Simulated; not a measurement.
HgS (rocksalt structure)

Computed with an electronic-structure code (plane waves, PAW, 420 eV cutoff): PBE, scalar-relativistic, no spin polarisation, Γ-centred 10×10×10 mesh, 0.05 eV Gaussian smearing. The datasets are the program's generated set soft_2.

```cif
data_structure
_symmetry_space_group_name_H-M 'P 1'
_symmetry_Int_Tables_number 1
_cell_length_a 3.9374
_cell_length_b 3.9374
_cell_length_c 3.9374
_cell_angle_alpha 60.000
_cell_angle_beta 60.000
_cell_angle_gamma 60.000
_cell_volume 43.16
loop_
_atom_site_label
_atom_site_type_symbol
_atom_site_fract_x
_atom_site_fract_y
_atom_site_fract_z
_atom_site_occupancy
Hg1 Hg 0.50000 0.50000 0.50000 1
S1 S 0.00000 0.00000 0.00000 1
```

This is a trial structure; measured cells of the compound in the Crystallography Open Database are in space groups P3221, F-43m.

The geometry was relaxed with PBE and stays fixed; the gap of the first row includes a band path, the others are on their meshes. A negative pressure means that the level wants a smaller cell.

```
                       level            k-mesh  gap (eV)  P (GPa)  rough cost (core-min)
                         PBE          10×10×10     metal      0.0                      –
                      r²SCAN  10×10×10, 500 eV     metal     -1.9                   0.09
                      PBEsol          10×10×10     metal     -4.3                   0.04
PBE with spin–orbit coupling          10×10×10     metal     -0.6                   0.25
                         LDA          10×10×10     metal     -6.7                   0.03
```

(1) What do the gap and the pressure become under HSE06 (6×6×6)?

Answer:

(1) Gap zero (metallic), pressure -2.1 GPa; cost roughly 29 core-seconds.

**Reading the ladder.**

To first order a pressure P at this geometry moves the equilibrium volume by ΔV/V ≈ P/B0, with B0 = 67 GPa from PBE's equation of state: PBE with spin–orbit coupling −0.59/66.9 = −0.9 %, about 21.4 Å³/atom; r²SCAN −1.93/66.9 = −2.9 %, about 21.0 Å³/atom; PBEsol −4.35/66.9 = −6.5 %, about 20.2 Å³/atom; LDA −6.67/66.9 = −10.0 %, about 19.4 Å³/atom; HSE06 −2.13/66.9 = −3.2 %, about 20.9 Å³/atom (from 21.58). These are estimates, not relaxations, and those over 6 % overshoot where the cell shrinks, since it stiffens.

The pressures rise from LDA over PBEsol to PBE. The gradient terms favour an uneven density and so weaken the binding; PBEsol's are smaller than PBE's, and LDA has none.

The hybrid's mesh is coarser. The hybrid's pressure is less tightly converged. Pressures are a third of the stress tensor's trace; costs are rough, on shared cores (Arm Neoverse V2).
